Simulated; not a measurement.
# Be: a prediction, then the measurements

Theory: DFT PBE, scalar-relativistic, plane waves, PAW.

Settings: cutoff 420 eV, Γ-centred mesh 30×30×16 on the computed 2-atom cell, Gaussian smearing of 0.10 eV; no spin polarisation.

Relaxed structure:

```cif
data_structure
_symmetry_space_group_name_H-M 'P6_3/mmc'
_symmetry_Int_Tables_number 194
_cell_length_a 2.2645
_cell_length_b 2.2645
_cell_length_c 3.5614
_cell_angle_alpha 90.000
_cell_angle_beta 90.000
_cell_angle_gamma 120.000
_cell_volume 15.82
loop_
_atom_site_label
_atom_site_type_symbol
_atom_site_symmetry_multiplicity
_atom_site_Wyckoff_symbol
_atom_site_fract_x
_atom_site_fract_y
_atom_site_fract_z
_atom_site_occupancy
Be1 Be 2 c 0.33333 0.66667 0.25000 1
```

| Item | Value |
| --- | --- |
| Space group | P6_3/mmc (No. 194) |
| Volume per atom | 7.91 Å³ |
| Energy over the standard state (uncorrected) | 0.000 eV/atom |
| Kohn–Sham band gap | none (metal) |
| Density of states at the Fermi level | 0.1 states/eV per cell |
| Bulk modulus | 123 GPa |
| Its pressure derivative | 3.3 |

**Against measurements.**

Measured lattice constant a of Be: 2.29 Å (a printed reference work (textbook)). This calculation gives 2.264 Å (-1.1 %). Measured lattice constant c of Be: 3.58 Å (a printed reference work (textbook)). This calculation gives 3.561 Å (-0.5 %). The calculation is for 0 K without zero-point motion.

The cell was reached from a generator's guess, though it ends in a space group that the Crystallography Open Database lists for this formula.

Wall-clock times with 2 atoms in the input, where recorded: PBE cell relaxation, 41 s; PBE single point, 98 s. They ran on one thread of Arm Neoverse N1. Launch command: `dft run input.yaml --threads 1 --pin off --max-ram 2560MiB --backend cpu --events-out ev --progress --plain --runs-dir out`. This isn't a like-for-like benchmark. The hosts were shared, so the times are rough. The program was a development build.
